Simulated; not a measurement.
**Equation of state of beryllium, fcc**

The calculation used an electronic-structure code, DFT, PBEsol, plane waves (420 eV) with PAW, scalar-relativistic. The PAW files were generated under PBE, with cores re-solved for the functional.

The cell is scaled uniformly from the relaxed one, with fractional coordinates and shape fixed. Energies are extrapolated to zero smearing, pressures are those at the given smearing. Magnetic state: spin not included.

```json
{"V (Å³/atom)": "6.864", "E − E₀ (meV/atom)": "50.8", "P (GPa)": "19.36"}
{"V (Å³/atom)": "7.176", "E − E₀ (meV/atom)": "20.9", "P (GPa)": "11.70"}
{"V (Å³/atom)": "7.488", "E − E₀ (meV/atom)": "4.8", "P (GPa)": "5.33"}
{"V (Å³/atom)": "7.800", "E − E₀ (meV/atom)": "0.0", "P (GPa)": "0.04"}
{"V (Å³/atom)": "8.112", "E − E₀ (meV/atom)": "4.6", "P (GPa)": "-4.38"}
{"V (Å³/atom)": "8.424", "E − E₀ (meV/atom)": "17.1", "P (GPa)": "-8.09"}
{"V (Å³/atom)": "8.736", "E − E₀ (meV/atom)": "36.2", "P (GPa)": "-11.23"}
```

Problem. Fit a third-order Birch-Murnaghan equation.

Solution. V₀ = 7.79 Å³/atom, B₀ = 121 GPa, B₀′ = 3.6.

Time and hardware: 7 timed runs behind this (PBEsol equation of state) took 1.3 to 2.4 s of wall time each (median 1.8 s), on 2 threads (processor not recorded). The program was a development build.
